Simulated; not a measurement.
# LiH2: start and end of a relaxation

The cell of LiH2 is invented: species swapped into a sheet modelled on a layer of Ti2C, with Li on the C sites and H on the Ti sites. Its size is a rough estimate.

The sheet is periodic along a and b; c holds vacuum. Symmetry isn't written into the files.

start.cif

```cif
data_structure
_symmetry_space_group_name_H-M 'P 1'
_symmetry_Int_Tables_number 1
_cell_length_a 2.0481
_cell_length_b 2.0481
_cell_length_c 16.0000
_cell_angle_alpha 90.000
_cell_angle_beta 90.000
_cell_angle_gamma 120.000
_cell_volume 58.13
loop_
_atom_site_label
_atom_site_type_symbol
_atom_site_fract_x
_atom_site_fract_y
_atom_site_fract_z
_atom_site_occupancy
Li1 Li 0.00000 0.00000 0.50000 1
H1 H 0.33333 0.66667 0.45158 1
H2 H 0.66667 0.33333 0.54842 1
```

Theory: DFT PBE, scalar-relativistic, plane waves, PAW. Cutoff 420 eV, Gaussian smearing, Γ-centred meshes. In-plane cell and atoms relax first on a coarse mesh and then on a finer one. In metals the finer mesh still leaves noise of several meV/atom or more. The steps can't lower the symmetry of their start. No spin polarisation.

end.cif

```cif
data_structure
_symmetry_space_group_name_H-M 'P 1'
_symmetry_Int_Tables_number 1
_cell_length_a 2.6549
_cell_length_b 2.6549
_cell_length_c 26.8992
_cell_angle_alpha 90.000
_cell_angle_beta 90.000
_cell_angle_gamma 120.000
_cell_volume 164.19
loop_
_atom_site_label
_atom_site_type_symbol
_atom_site_fract_x
_atom_site_fract_y
_atom_site_fract_z
_atom_site_occupancy
Li1 Li 0.00000 0.00000 0.29741 1
H1 H 0.33333 0.66667 0.25953 1
H2 H 0.66667 0.33333 0.33528 1
```

The symmetry stays p-3m1 (No. 72). The area per atom grows by 68.0 %, from 1.2 to 2.0 Å². The shortest distance goes from 1.41 Å (Li–H) to 1.84 Å (Li–H). The energy falls by about 0.62 eV/atom (the start's value is from the coarse mesh). The program sets the height of the box itself, so the height of the cell differs between start and end.

- Layer group: p-3m1 (No. 72)
- In-plane cell: a = 2.655 Å, b = 2.655 Å, γ = 120.0°
- Area per atom: 2.03 Å²
- Thickness between the outermost nuclei: 2.04 Å
- Energy over the elements: +0.55 eV/atom
- Gap on the 18×18×1 mesh of the 3-atom cell: 0 eV (a metal)

Formation energies are uncorrected and refer to the elements' standard structures at the same level (H₂ as a molecule). A positive value: parting into the elements would lower its energy.

The last run used Gaussian smearing of 0.10 eV. The cell is a metal run without spin; a magnetic state may lie lower. With hydrogen, zero-point motion can shift formation energies by some tens of meV/atom. Symmetry constrained the relaxation, so the result can be a saddle point. In all, the 3 runs took 49 s on 1 thread of Arm Neoverse V1 (shared host).
